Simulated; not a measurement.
Level of theory: DFT PBE, scalar-relativistic, plane waves, PAW. Settings: cutoff 420 eV, Γ-centred meshes spaced at most about 0.3 Å⁻¹, and about 0.25 Å⁻¹ or finer for metals (2π included), Gaussian smearing. No spin polarisation.

Temperature and zero-point effects are left out.

Two forms of Ba₂Tl₃C were relaxed alike.

1.

```
CELL_PARAMETERS angstrom
-2.02413 2.30711 10.35106
2.02413 -2.30711 10.35106
2.02413 2.30711 -10.35106
ATOMIC_POSITIONS crystal
Ba 0.59830 0.09830 0.50000
Ba 0.40170 0.90170 0.50000
Tl 0.21196 0.71196 0.50000
Tl 0.78804 0.28804 0.50000
Tl 0.00000 0.50000 0.50000
C 0.50000 0.50000 0.00000
```

2.

```
CELL_PARAMETERS angstrom
3.22887 -3.29735 0.00000
3.22887 3.29735 0.00000
-2.52183 0.00000 9.31005
ATOMIC_POSITIONS crystal
Ba 0.07595 0.07595 0.22415
Ba 0.92405 0.92405 0.77585
Tl 0.50000 0.50000 0.00000
Tl 0.35841 0.35841 0.60512
Tl 0.64159 0.64159 0.39488
C 0.00000 0.00000 0.50000
```

Problem. Which is lower in energy, and by how much?

Solution. Cell 1 is lower, by 116 meV/atom. Cell 1 has space group Immm (No. 71), 32.2 Å³/atom and no gap on its mesh; cell 2 has space group C2/m (No. 12), 33.0 Å³/atom and no gap. Counting Ba or Tl atoms around C (for each partner element, those within 1.25 times its shortest distance or 1.15 times the sum of covalent radii, where it is the nearest in units of that sum or under 1.3), cell 1 has C 6 and cell 2 has C 4. Even the lower one lies +0.17 eV/atom against the reference forms of the elements (uncorrected), so neither is stable at this level. Both come from invented guesses.

These runs have no spin–orbit coupling, which can matter for Tl. Cells relaxed within their symmetry can be saddle points.
